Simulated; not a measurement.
The computed numbers are results of PBEsol, scalar-relativistic (no spin polarisation) in a plane-wave PAW code at 420 eV, Γ-centred 8×8×8 mesh, 0.05 eV Gaussian smearing. The datasets are the program's generated set soft_2.

A compound KXTe2 has these computed properties.

| Item | Value |
| --- | --- |
| Space group | R-3m (No. 166) |
| Conventional cell | a = 4.507 Å, b = 4.507 Å, c = 24.568 Å, α = 90.00°, β = 90.00°, γ = 120.00° |
| Volume | 36.01 Å³/atom |
| Band gap | 1.08 eV |
| Smallest direct gap | 1.26 eV |
| Formation energy from the elements (0 K, uncorrected) | -0.60 eV/atom |
| Bulk modulus (Birch–Murnaghan) | 28 GPa |
| Pressure derivative B0′ | 4.8 |

Sites: K on 3b, X on 3a, Te on 6c.

Q: Which element is X?
A. Bi
B. Tl
C. Pb
D. At

A: A. X is Bi, so the compound is KBiTe2.

The structure was built from a prototype; whether the compound forms in it isn't claimed.

Kohn–Sham gaps of semilocal functionals lie under measured ones, often by a third or more. Spin–orbit coupling, which matters for such heavy elements, is left out.

Wall time of the runs with 4 atoms in the input, where recorded: PBEsol fixed-volume relaxation (4 runs), 23 to 25 s each; PBEsol single point, 30 s. They ran on 4 threads (processor not recorded). Each time covers all that its run computed. The program was a development build.
